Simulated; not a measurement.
An input:

```yaml
crystal:
  lattice:
    - [-1.5283962675, 1.5283962675, 1.5283962675]
    - [1.5283962675, -1.5283962675, 1.5283962675]
    - [1.5283962675, 1.5283962675, -1.5283962675]
  atoms:
    - { symbol: Pd, position: [0.0, 0.0, 0.0] }
hamiltonian:
  xc: lda
  pseudopotentials:
    kind: paw
    paw:
      Pd: "pseudopotentials/Pd.paw"
basis:
  ecutwfc: 420
  fft_grid_basis: typed
kpoints:
  mp_grid: { grid: [24, 24, 24], shift: [0, 0, 0] }
magnetization:
  spin_polarized: false
scf:
  occupations: { method: fermi_dirac, width: 0.1 }
output:
  write_density: true
  write_potential: true
  elf: true
  volumetric_format: npy
```

Terminal output

```
Warning: the record states the generating functional pbe (its physics header spells it `PBE`), which answers neither for hamiltonian.xc's functional nor for the lda family's — results may be inconsistent (PPs are generated against a specific XC)
Engine: dft, aarch64-unknown-linux-gnu
Pseudopotentials: kind: paw
Pseudopotential: Pd, paw, valence charge 18, recommended cutoff 420 eV (normal) 
Functional definition: SPW92
  exchange = slater_x
  correlation = pw_c
Crystal: 1 atoms, lattice volume = 14.281 Å³
Basis set: ecut = 420 eV, 321 PW (Γ)
Bands: 13, of which v1, the nominal top of the filled ones, is band 9 counted from 1 (8 counted from 0)
Symmetry: 48 space group operations
Space group: Im-3m (ITA 229), of the structure as read, at distance tolerance 2.4e-5 Å
k-points: 413 of 13824
Non-local potential: Pd, projectors of the file, l = 0: 2, l = 1: 2, l = 2: 2, l = 3: 1
PAW form: soft (Blöchl's): semilocal exchange-correlation on the pseudo side does not see the compensation charge
PAW frozen core: Pd, regenerated for the run's functional, and the local potential with it (the file was generated under x = pbe(κ = 0.804, μ = 0.2195149727645171), c = pbe(β = 0.06672455060314922))
PAW one-centre angular grid: Pd, 590 points (default); XC on 64 Gauss nodes
Initial density: superposition of atomic densities (neutral atoms: chi_scale 0, normalization atom), corrected by the library's trained network
Initial wavefunctions: pseudopotential atomic-orbital guess
Functional: x = slater, c = lda
SCF iter   1: F=—  HF=-6844.548871 eV  |F-HF|=—  |Δ(HF+E_count)|=         —  Δρ=1.24e-2  dr2=1.40e-2  ethr=1.77e-3  ⟨swp⟩=5.0  Hψ=30937  notcnv=0
SCF iter   2: F=—  HF=-6844.545754 eV  |F-HF|=—  |Δ(HF+E_count)|=   3.12e-3  Δρ=6.08e-3  dr2=3.02e-3  ethr=7.79e-5  ⟨swp⟩=2.5  Hψ=12055  notcnv=0
SCF iter   3: F=—  HF=-6844.544848 eV  |F-HF|=—  |Δ(HF+E_count)|=   9.06e-4  Δρ=2.61e-3  dr2=1.59e-4  ethr=1.68e-5  ⟨swp⟩=2.1  Hψ=7509  notcnv=0
SCF iter   4: F=—  HF=-6844.544817 eV  |F-HF|=—  |Δ(HF+E_count)|=   3.05e-5  Δρ=1.40e-4  dr2=7.24e-7  ethr=8.84e-7  ⟨swp⟩=1.0  Hψ=5381  notcnv=0
SCF iter   5: F=—  HF=-6844.544821 eV  |F-HF|=—  |Δ(HF+E_count)|=   3.71e-6  Δρ=1.54e-5  dr2=1.06e-8  ethr=4.02e-9  ⟨swp⟩=2.6  Hψ=8841  notcnv=0
SCF iter   6: F=-6844.544821 eV  HF=-6844.544821 eV  |F-HF|=8.19e-12  |Δ(HF+E_count)|=   3.61e-9  Δρ=1.47e-6  dr2=9.36e-11  ethr=5.89e-11  ⟨swp⟩=1.0  Hψ=12505  notcnv=0
SCF 1 converged in 6 iterations: F = -6844.544821 eV  dr2 = 9.36e-11
SCF converged after 6 iterations
Free energy (F): -6844.544821 eV
Harris-Foulkes:  -6844.544821 eV  (|F-HF|=8.19e-12)
Internal energy: -6844.506250 eV  (E = F + TS)
E sigma→0 (E₀):  -6844.525535 eV
Entropy (-TS):   -0.038571 eV (-38.571 meV/atom)
Fermi energy:    20.329738 eV
--- Per-component energies (eV) ---
  E_band       = -127.983896
  E_kinetic    = 514.517202
  E_local      = -1707.392269  (includes V_loc(G=0)·N_el)
  E_nonlocal   = 222.983115
  E_hartree    = 692.898427
  E_xc         = -168.083147
  E_vxc        = -211.860091  (∫ρ·V_xc dr)
  E_paw        = -3622.887416  (= ΣΔE_a)
  E_vpaw       = -332.029196  (= ΣTr[D̂ρ^β])
  E_aug_tail   = 0.000185  (compensation charges beyond the density's cutoff)
  E_ewald      = -2777.223081
  E_core_change = 0.680734  (= ΣΔE_core)
  E_smearing   = -0.038571  (= −TS)
  E_closure    = 0.000000  (closes the sum)
  Σ components = -6844.544821   (vs F -6844.544821, Δ=0.00e0)
--- Band table (eV; the first three rows and the last of 413) ---
  k-point 0: bands = ["-63.7089", "-29.2310", "-29.2310", "-29.2310", "12.8252", "17.1866", "17.1866", "17.1866", "19.3294", "19.3294", "39.5157", "39.5157", "39.5157"]
  k-point 1: bands = ["-63.7077", "-29.2394", "-29.2339", "-29.2310", "12.8948", "17.1620", "17.1876", "17.2372", "19.2990", "19.3311", "39.5094", "39.5380", "39.6080"]
  k-point 2: bands = ["-63.7042", "-29.2638", "-29.2422", "-29.2309", "13.0991", "17.0907", "17.1891", "17.3875", "19.2181", "19.3367", "39.4324", "39.5705", "39.8653"]
  k-point 412: bands = ["-63.5851", "-29.5819", "-29.5819", "-29.5819", "14.7780", "14.7780", "20.5780", "20.5780", "20.5780", "29.5709", "29.5709", "29.5709", "38.2437"]
```

Cost: the run behind this took 2 s of wall time on 2 threads of Arm Neoverse V2. The host was shared, so the time is rough. The program was a development build.
